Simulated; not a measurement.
The elements of this relaxed trial crystal are hidden behind letters.

```
lattice vectors (Å)
   5.1860    0.0000    0.0000
   0.0000    5.1860    0.0000
   0.0000    0.0000    8.2076
fractional positions
X 0.0000 0.0000 0.5000
X 0.5000 0.5000 0.5000
X 0.0000 0.5000 0.6619
X 0.5000 0.0000 0.3381
X 0.0000 0.5000 0.3397
X 0.5000 0.0000 0.6603
Z 0.0000 0.5000 0.0015
Z 0.5000 0.0000 0.9985
```

Level of theory: DFT PBE, scalar-relativistic, plane waves, PAW. The final run on the 8-atom cell used 420 eV, a Γ-centred 6×6×4 mesh, 0.10 eV smearing and no spin polarisation.

- Space group: P4/nmm (No. 129)
- Conventional cell: a = 5.186 Å, c = 8.208 Å
- Volume per atom: 27.59 Å³
- Density: 5.19 g/cm³
- Formation energy: +0.30 eV/atom
- Gap on the 6×6×4 mesh of the 8-atom cell: 0 eV (a metal)

Energies are uncorrected and count from the elements' standard states at the same level.

Q: X is a p-block element of period 4 and Z is a p-block element of period 5. Which elements are they?

A: X = Ge, Z = I, so the formula is Ge3I. Density times volume gives a mean mass of 5.19 × 27.59/1.6605 = 86.2 u per atom, and this set has 86.2 u. Ge on a site of symmetry -4m2 is surrounded by 8 Ge at 2.91 Å and 4 Ge at 3.67 Å; Ge on a site of symmetry 4mm is surrounded by 1 Ge at 2.64 Å, 1 I at 2.79 Å and 4 Ge at 2.91 Å; I is surrounded by 2 Ge at 2.78–2.79 Å; 1 more site not described. Other sets within the hints have nearly the same mass, so mass alone doesn't settle it; this one was computed.

These runs have no spin–orbit coupling, which can matter for I. Symmetry constrained the relaxation, so the result can be a saddle point. Another cell of the same search, in P-3m1, lies 151 meV/atom lower, so this cell isn't the stable form at this level.

Timing: 3 of the runs behind this (PBE cell relaxation; inputs of 8 atoms) took 94 s to 2.7 min of wall time each, on one thread of Arm Neoverse V2. Launch command: `dft run input.yaml --threads 1 --pin off --max-ram 2560MiB --backend cpu --events-out ev --progress --plain --runs-dir out`. The hosts were shared with other jobs. The program was a development build.
